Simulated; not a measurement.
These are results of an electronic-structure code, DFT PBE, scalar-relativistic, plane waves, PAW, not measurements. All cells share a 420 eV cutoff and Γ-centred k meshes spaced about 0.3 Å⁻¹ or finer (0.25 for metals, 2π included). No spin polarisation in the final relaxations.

All energies are static (0 K, no zero-point motion). All come from trial cells, and lower structures may exist.

Problem. These unrelaxed guesses for Zr2ScF3 are each relaxed within their symmetry. Order them by the energy at which they end, lowest first.
1.

```xyz
6
Lattice="3.1500 0.0000 0.0000 -1.5750 2.7280 0.0000 0.0000 0.0000 10.1000" Properties=species:S:1:pos:R:3 pbc="T T T"
Zr    1.5750    0.9093    3.7471
Zr    0.0000    1.8187    1.3534
Sc    0.0000    1.8187    6.2519
F     0.0000    0.0000    5.0500
F     1.5750    0.9093    7.4538
F     0.0000    0.0000    0.0000
```

2.

```xyz
12
Lattice="5.5400 0.0000 0.0000 -2.7700 4.7978 0.0000 0.0000 0.0000 7.5000" Properties=species:S:1:pos:R:3 pbc="T T T"
Zr    0.0000    0.0000    1.3125
Zr    1.8467    0.0000    3.7125
Zr   -0.9233    1.5993    3.7125
Zr    1.8467    3.1985    3.7125
Sc    2.7700    1.5993    1.3125
Sc    0.0000    3.1985    1.3125
F    -0.9233    1.5993    0.0000
F     1.8467    0.0000    0.0000
F     1.8467    3.1985    0.0000
F    -1.8467    3.1986    5.0250
F     3.6934    0.0000    5.0250
F     0.9233    1.5992    5.0250
```

3.

```xyz
6
Lattice="-1.6262 1.6262 7.0354 1.6262 -1.6262 7.0354 1.6262 1.6262 -7.0354" Properties=species:S:1:pos:R:3 pbc="T T T"
Zr    0.0000    0.0000    4.5892
Zr    0.0000    0.0000    9.4817
Sc    0.0000    0.0000    0.0000
F     0.0000    0.0000    7.0354
F     0.0000    0.0000   11.8037
F     0.0000    0.0000    2.2672
```

Solution. 2 (ends in P31m, 0 meV/atom), 1 (ends in P3m1, 91 meV/atom), 3 (ends in I4/mmm, 213 meV/atom).

No dispersion correction is applied, so the spacing and binding between layers, chains or molecules are poorly described (P31m, P3m1), and this can change margins and order among such cells. With atoms moved at random, P31m came back. Without a clear test, and held by symmetry: P3m1 and I4/mmm. Some structure types and database cells were kept out of the candidates from the start, so a known form may be missing.

Run times: 6 of the runs behind this (inputs of 6 to 12 atoms; 1 unconverged or failed) lasted 46 s to 8.5 min of wall time each (median 1.9 min), on one thread of Intel Xeon 6975P-C (Granite Rapids). Launch command: `dft run input.yaml --threads 1 --pin off --max-ram 2560MiB --backend cpu --events-out ev --progress --plain --runs-dir out`. The hosts were shared, and the program was a development build.
